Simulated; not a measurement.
**MnBr₂: settings compared**

The input file (plane waves):

```yaml
crystal:
  lattice:
    - [3.959301, 0.0, 0.0]
    - [-1.97965, 3.428856, 0.0]
    - [0.0, -2.2859, 6.305924]
  atoms:
    - { symbol: Mn, position: [0.0, 0.0, 0.0] }
    - { symbol: Br, position: [0.25, 0.5, 0.75] }
    - { symbol: Br, position: [0.75, 0.5, 0.25] }
  symmetry: { tolerance: 0.0003 }
kpoints:
  mp_grid: { grid: [6, 6, 6], shift: [0, 0, 0] }
magnetization:
  spin_polarized: false
scf:
  occupations: { method: fermi_dirac }
hamiltonian:
  pseudopotentials: { kind: paw }
  xc: r2scan
  hubbard:
    projectors: all-electron-ortho-atomic
    sites: [{ species: Mn, l: d, u_eff: 4.63 }]
basis:
  ecutwfc: 500
output:
  forces: true
  stress: true
  eigenvalues: true
relax:
  max_steps: 40
  cell: {}
```

Run with:

```bash
dft run input.yaml --threads 1 --pin off --max-ram 2560MiB --backend cpu --events-out ev --progress --plain --runs-dir out
```

Origin of the cell: a known structure type with other elements, at an estimated volume, so it need not be a known compound.

The smearing width isn't typed, so it takes its default of 0.1 eV.

Output of this run (shortened):

```
Mn: projections on atomic orbitals take those of the free atom [Ne] 3s2 3p6 3d5 4s2, of charge +0.00 (hamiltonian.pseudopotentials.projection_atoms); the dataset's partial waves leave at most […]
Br: projections on atomic orbitals take those of the free atom [Ar 3d10] 4s2 4p5, of charge +0.00 (hamiltonian.pseudopotentials.projection_atoms); the dataset's partial waves leave at most 2. […]
Pseudopotentials: kind: paw
Pseudopotential: Mn, paw, valence charge 15, recommended cutoff 500 eV (meta_gga), Mn.paw
Pseudopotential: Br, paw, valence charge 7, recommended cutoff 500 eV (meta_gga), Br.paw
Functional definition: r2SCAN
  exchange = r2scan_x(k0 = k0, k1 = k1, a1 = a1)
  correlation = r2scan_c
Crystal: 3 atoms, lattice volume = 85.608 Å³
Basis set: ecut = 500 eV, 2171 PW (Γ), exchange–correlation on 120×120×200 points (64 copies of the dense FFT grid, shifted against one another)
Bands: 19, of which v1, the nominal top of the filled ones, is band 15 counted from 1 (14 counted from 0)
[… 9 lines left out …]
Initial density: superposition of atomic densities (chi_scale 0.1, normalization cell, long waves of neutral atoms under a Hubbard term (reshape's long-wave potential 0.19 eV rms, cloud 2.59 Å wide))
Functional: x = r2scan, c = r2scan; τ floored in thin density (d = 2e-4 eV/Å³)
SCF iter   1: F=—  HF=-9501.192278 eV  Δρ=4.40e-1  dr2=2.30e2  dr2_τ=2.25e0
SCF iter   2: F=—  HF=-9807.180942 eV  Δρ=1.03e0  dr2=9.47e2  dr2_τ=1.19e1  defer=13  recentre
SCF iter   3: F=—  HF=-9512.095868 eV  Δρ=4.62e-1  dr2=2.33e2  dr2_τ=3.17e0  defer=15
SCF iter   4: F=—  HF=-9487.225621 eV  Δρ=1.49e-1  dr2=1.87e1  dr2_τ=4.71e-1  defer=2
SCF iter   5: F=—  HF=-9485.825836 eV  Δρ=5.94e-2  dr2=2.10e0  dr2_τ=7.85e-2
[… 12 lines left out …]
SCF iter  18: F=—  HF=-9486.953921 eV  Δρ=2.91e-4  dr2=2.29e-5  dr2_τ=6.24e-6
SCF iter  19: F=—  HF=-9486.953955 eV  Δρ=9.21e-5  dr2=1.04e-6  dr2_τ=1.23e-6
SCF iter  20: F=—  HF=-9486.953959 eV  Δρ=4.23e-5  dr2=2.49e-7  dr2_τ=2.71e-7
SCF iter  21: F=—  HF=-9486.953960 eV  Δρ=1.99e-5  dr2=1.38e-7  dr2_τ=4.55e-8
SCF iter  22: F=-9486.953961 eV  HF=-9486.953961 eV  Δρ=1.21e-5  dr2=2.72e-8  dr2_τ=1.26e-8
relax step   1: F+E_penalty+E_count = -9486.953961 eV  Δ(F+E_penalty+E_count) = +0.000e0 eV  max|allowed force component| = 1.382e0 eV/Å  Δτ_max = 0.0000 Å  P = -7.468 GPa  Ω = 85.608 Å³  (22 […]
relax step   2: F+E_penalty+E_count = -9487.459750 eV  Δ(F+E_penalty+E_count) = -5.058e-1 eV  max|allowed force component| = 1.312e-1 eV/Å  Δτ_max = 0.1948 Å  P = -2.702 GPa  Ω = 80.039 Å³  e […]
relax step   3: F+E_penalty+E_count = -9487.521612 eV  Δ(F+E_penalty+E_count) = -6.186e-2 eV  max|allowed force component| = 2.005e-1 eV/Å  Δτ_max = 0.0130 Å  P = +1.159 GPa  Ω = 73.429 Å³  e […]
relax step   4: F+E_penalty+E_count = -9487.528175 eV  Δ(F+E_penalty+E_count) = -6.562e-3 eV  max|allowed force component| = 2.856e-2 eV/Å  Δτ_max = 0.0171 Å  P = -0.077 GPa  Ω = 74.557 Å³  e […]
relax step   5: F+E_penalty+E_count = -9487.528591 eV  Δ(F+E_penalty+E_count) = -4.167e-4 eV  max|allowed force component| = 1.549e-2 eV/Å  Δτ_max = 0.0052 Å  P = +0.025 GPa  Ω = 74.677 Å³  e […]
relax step   6: F+E_penalty+E_count = -9487.528821 eV  Δ(F+E_penalty+E_count) = -2.297e-4 eV  max|allowed force component| = 4.776e-3 eV/Å  Δτ_max = 0.0128 Å  P = +0.037 GPa  Ω = 75.275 Å³  e […]
relax step   7: F+E_penalty+E_count = -9487.528808 eV  Δ(F+E_penalty+E_count) = +1.304e-5 eV  max|allowed force component| = 8.329e-4 eV/Å  Δτ_max = 0.0018 Å  P = +0.008 GPa  Ω = 75.415 Å³  e […]
relax step   8: F+E_penalty+E_count = -9487.527283 eV  Δ(F+E_penalty+E_count) = +1.525e-3 eV  max|allowed force component| = 9.390e-4 eV/Å  Δτ_max = 0.0000 Å  P = -0.003 GPa  Ω = 75.415 Å³  stress off target by 6.23e-3 GPa […]
SCF 8 converged in 12 iterations: F = -9487.527283 eV  dr2 = 2.64e-11
basis re-selected at this cell: Δ(F+E_penalty+E_count) = +1.525e-3 eV, ΔP = -0.011 GPa vs the last step (what re-selecting the basis moved, of the pressure what is left beyond the Pulay corre […]
SCF converged after 12 iterations
Free energy (F): -9487.527283 eV
Harris-Foulkes:  -9487.527283 eV  (|F-HF|=4.55e-11)
Internal energy: -9487.410504 eV  (E = F + TS)
E sigma→0 (E₀):  -9487.468893 eV
Entropy (-TS):   -0.116779 eV (-38.926 meV/atom)
Fermi energy:    5.243736 eV
--- Per-component energies (eV) ---
  E_band       = -415.339725
  E_kinetic    = 572.303336
  E_local      = -3831.771215  (includes V_loc(G=0)·N_el)
  E_nonlocal   = 389.648310
  E_hartree    = 1584.152649
  E_xc         = -609.512683
  E_vxc        = -386.902571  (∫ρ·V_xc dr)
  E_hubbard    = 2.366372  (on-site DFT+U / exact-exchange correction)
  E_vhub       = -8.322522  (the Hubbard potential's part of the band-sum identity)
  E_paw        = -5853.896105  (= ΣΔE_a)
  E_vpaw       = -340.262371  (= ΣTr[D̂ρ^β])
  E_aug_tail   = -0.000005  (compensation charges beyond the density's cutoff)
  E_vtau       = 21.661890  (kinetic-family band-sum trace: ∫τ·v_τ [+ j·A + Jᵃ·Aᵃ] dr)
  E_ewald      = -1740.101732
  E_core_change = -0.599431  (= ΣΔE_core)
  E_smearing   = -0.116779  (= −TS)
  Σ components = -9487.527283   (vs F -9487.527283, Δ=0.00e0)
--- Forces (eV/Å), atoms counted from 1 ---
  atom   1  Mn     0.000000     0.000000     0.000000
  atom   2  Br    -0.000000    -0.000000    -0.000939
  atom   3  Br     0.000000     0.000000     0.000939
  max |Σ_I F_I| component: 9.25e-18 eV/Å
--- Stress (GPa, compression-positive) ---
       -0.006228       0.000000       0.000000
        0.000000      -0.006228       0.000000
        0.000000       0.000000       0.002911
  P = ⅓ Tr σ = -0.0032 GPa (-0.032 kbar)
Occupation matrices written to <dir>
--- Relaxed structure (7 steps of the walk, 7 accepted, 1 SCFs on fresh bases) ---
  F+E_penalty+E_count = -9487.527283 eV   max|allowed force component| = 9.390e-4 eV/Å   (the final SCF, on the basis selected at the relaxed cell)
  cell:  # Å, volume = 75.4147 Å³
    - [3.719820, -2.712e-7, -9.831e-8]
    - [-1.859910, 3.221458, -9.725e-7]
    - [9.748e-9, -2.147637, 6.293346]
  atoms:
    - { symbol: Mn, position: [0.0, -1.833e-19, -2.750e-19] }
    - { symbol: Br, position: [0.259759, 0.519519, 0.779278] }
    - { symbol: Br, position: [0.740241, 0.480481, 0.220722] }
```

The same input was run again with these changes:

1. `magnetization` { spin_polarized: false } → { spin_polarized: true } (starts: small); typed moments: Mn1 0.2, Br2 0.2, Br3 0.2
2. `scf.n_extra_bands` default → 8; `hamiltonian.pseudopotentials` { kind: paw } → { kind: nc }; `hamiltonian.hubbard` { projectors: all-electron-ortho-atomic, sites: [{ species: Mn, l: d, u_eff: 4.63 }] } → { sites: [{ species: Mn, l: d, u_eff: 2.0 }], double_counting: fll }
3. `hamiltonian.xc` r2scan → lda; `scf.occupations.width` default → 0.025; `hamiltonian.hubbard` { projectors: all-electron-ortho-atomic, sites: [{ species: Mn, l: d, u_eff: 4.63 }] } → { sites: [{ species: Mn, l: d, u_eff: 8.0 }], double_counting: amf }
4. `accuracy` default → 2.5; `scf.max_iter` default → 80

```tsv
run	end	SCF iterations	volume (Å³/atom)	max force component (eV/Å)	moment (μB)	ΔE(σ→0) (meV/atom)
base	converged	105	25.14	0.001	–	0
1	converged	181	29.08	0.001	5.00	-1806.59
2	relaxation steps ran out	455	–	–	–	–
3	converged	94	22.70	0.000	–	–
4	input refused	0	–	–	–	–
```

Energies are compared only where functional, datasets, charge and starting cell are the same.

Run 1 relaxed to another structure than the base run, so its differences aren't those of the setting alone.

Caveats of the base run: no spin polarisation, so a magnetic state may lie lower; the k mesh is coarse if the cell is a metal; the relaxation held the start's symmetry, so the end may be a saddle point.

Run 1: one start, so the magnetic state may not be the lowest; the end state was compared with a single point and may differ.

The base run took 50 s of wall time on 1 CPU thread(s) of a shared host, from the program's own first density.
